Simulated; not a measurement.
## Two states of MnAs

```
CELL_PARAMETERS angstrom
5.24644 2.62322 2.62322
2.62322 5.24644 2.62322
2.62322 2.62322 5.24644
ATOMIC_POSITIONS crystal
Mn 0.00000 0.00000 0.00000
Mn 0.50000 0.50000 0.50000
As 0.25000 0.25000 0.25000
As 0.75000 0.75000 0.75000
```

Single point with PBE, with U_eff = 2.72 eV on Mn d (all-electron-ortho-atomic projectors). Cutoff 420 eV, PAW datasets, 6×6×6 Γ-centred k mesh, fermi-dirac filling (width 0.1 eV).

State A: Mn1 up, Mn2 down (collinear spin). State B: Mn1 up, Mn2 up (collinear spin).

Compare the two self-consistent states.

State B is lower by 186.2 meV an atom at zero smearing; in free energy at this smearing B lies -178.8 meV an atom from A.

```
state  free energy (meV/atom)  largest moment in a small sphere (μB)  net moment (μB/cell)  gap on mesh (eV)  pressure (GPa)  largest force (eV/Å)
    A                   178.8                                   3.99                  0.00             metal             4.5                  0.00
    B                     0.0                                   4.08                  8.05             metal             4.1                  0.00
```

Origin: a known structure type with other elements, at an estimated volume, so it need not be a known compound. Caveats: the k mesh is coarse if the cell is a metal.

Of two timed runs behind this (inputs of 4 atoms), the shorter needed 54 s of wall time and the longer 59 s, on one thread (processor not recorded). The program was a development build.
